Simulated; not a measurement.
Method: DFT PBE, scalar-relativistic, plane waves, PAW, and for the lanthanide a 4f-in-core norm-conserving potential. All cells share a 660 eV cutoff and Γ-centred k meshes spaced about 0.3 Å⁻¹ or finer (0.25 for metals, 2π included). No spin polarisation.

This relaxed Pr4Sb cell comes from a structure search over trial cells.

```yaml
crystal:
  lattice:
    - [4.08707, -5.69514, 0.00000]
    - [4.08707, 5.69514, 0.00000]
    - [0.00000, 0.00000, 4.17286]
  atoms:
    - { symbol: Pr, position: [0.72696, 0.27304, 0.00000] }
    - { symbol: Pr, position: [0.27953, 0.27953, 0.50000] }
    - { symbol: Pr, position: [0.72047, 0.72047, 0.50000] }
    - { symbol: Pr, position: [0.27304, 0.72696, 0.00000] }
    - { symbol: Sb, position: [0.00000, 0.00000, 0.00000] }
```

Wave vectors count in units of this cell's reciprocal vectors.

Problem. Is it a true minimum?

Solution. No. The phonons on a 1×1×2 q mesh of the computed 5-atom cell go imaginary, to 43i cm⁻¹ at q = (0.00, 0.00, -0.50). (Phonon run: 6×6×8 k mesh, Gaussian smearing of 0.10 eV.) With atoms moved at random and symmetry off, it falls by 149 meV/atom into Cmmm (No. 65). Conventional cell: a = 5.770 Å, b = 14.219 Å, c = 4.354 Å. Around Pr on its first site lie 2 Sb at 3.37 Å, 7 Pr at 3.49–3.69 Å and 2 Pr at 4.35 Å; around Pr on its second site lie 2 Sb at 3.22 Å, 8 Pr at 3.67–3.72 Å and 2 Pr at 4.35 Å; Sb is surrounded by 8 Pr at 3.22–3.37 Å.

Space group Cmmm (No. 65). a = 5.770 Å, b = 14.219 Å, c = 4.354 Å, α = 90.00°, β = 90.00°, γ = 90.00°
```json
{"atom": "Pr", "site": "4j", "symmetry": "m2m", "x": "0.5000", "y": "0.1228", "z": "0.5000"}
{"atom": "Pr", "site": "4i", "symmetry": "m2m", "x": "0.5000", "y": "0.3327", "z": "0.0000"}
{"atom": "Sb", "site": "2d", "symmetry": "mmm", "x": "0.0000", "y": "0.0000", "z": "0.5000"}
```

Spin–orbit coupling, which can matter for Sb, is left out. Phonons of metals hang on the k mesh and the smearing.

The lanthanide is trivalent by construction, without f bands, f moments or other valences.

Wall time of the runs, where recorded: PBE cell relaxation (2 runs, 5 atoms), 86 s to 10 min each on 1 to 4 threads; PBE phonon run, 9.1 min on 3 threads. They ran on Arm Neoverse V2. Launch command of the longest: `dft run input.yaml --threads 1 --pin off --max-ram 2816MiB --backend cpu --events-out ev --progress --plain --runs-dir out`. Each time covers all that its run computed. The hosts were shared, and the program was a development build.
